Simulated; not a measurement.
VAs:

```
CELL_PARAMETERS angstrom
3.06811 0.00000 0.00000
0.00000 3.06811 0.00000
0.00000 0.00000 3.06811
ATOMIC_POSITIONS crystal
V 0.00000 0.00000 0.00000
As 0.50000 0.50000 0.50000
```

The cell was built by a generator and needn't be a form met in nature.

Alike in all runs: program unnamed; functional PBE; potentials or basis built-in PAW; cutoff 420 eV (not typed: the program's choice for these potentials); k mesh 7 × 7 × 7; occupations fermi-dirac, width 0.05 eV.

Starts and where they ended:

```tsv
start	free energy over the lowest (meV/atom)	net moment (μB)	site or absolute moments (μB)	gap
collinear spin, ferromagnetic start of up to 4 μB; fixed moment 4	935.5	4.00	V +2.78; As +0.39	-
collinear spin, ferromagnetic start of up to 2.5 μB; fixed moment 2.5	247.2	2.50	V +2.06; As +0.01	-
collinear spin, ferromagnetic start of up to 1.5 μB; fixed moment 1.5	96.6	1.50	V +1.27; As -0.01	-
collinear spin, ferromagnetic start of up to 3 μB; fixed moment 3	394.1	3.00	V +2.32; As +0.12	-
collinear spin, ferromagnetic start of up to 0.5 μB; fixed moment 0.5	6.7	0.50	V +0.45; As -0.03	-
collinear spin, ferromagnetic start of up to 1 μB; fixed moment 1	41.8	1.00	V +0.85; As -0.01	-
collinear spin, ferromagnetic start of up to 2 μB; fixed moment 2	162.1	2.00	V +1.69; As -0.02	-
collinear spin, program default start; fixed moment 0	0.0	0.00	-	-
```

All polarised runs hold their moment fixed, so the table maps the energy against it. A still lower state may exist.

Caveats: the total moment is fixed, so each spin has its own Fermi level.

Timing: 8 timed runs behind this (PBE single point; inputs of 2 atoms) took 0.75 to 1.3 s of wall time each (median 0.99 s), on 2 threads of Arm Neoverse V2. Launch command: `dft run input.yaml --threads 2 --pin off --max-ram 5632MiB --backend cpu --events-out ev --progress --plain --runs-dir out`. The hosts were shared, and the program was a development build.
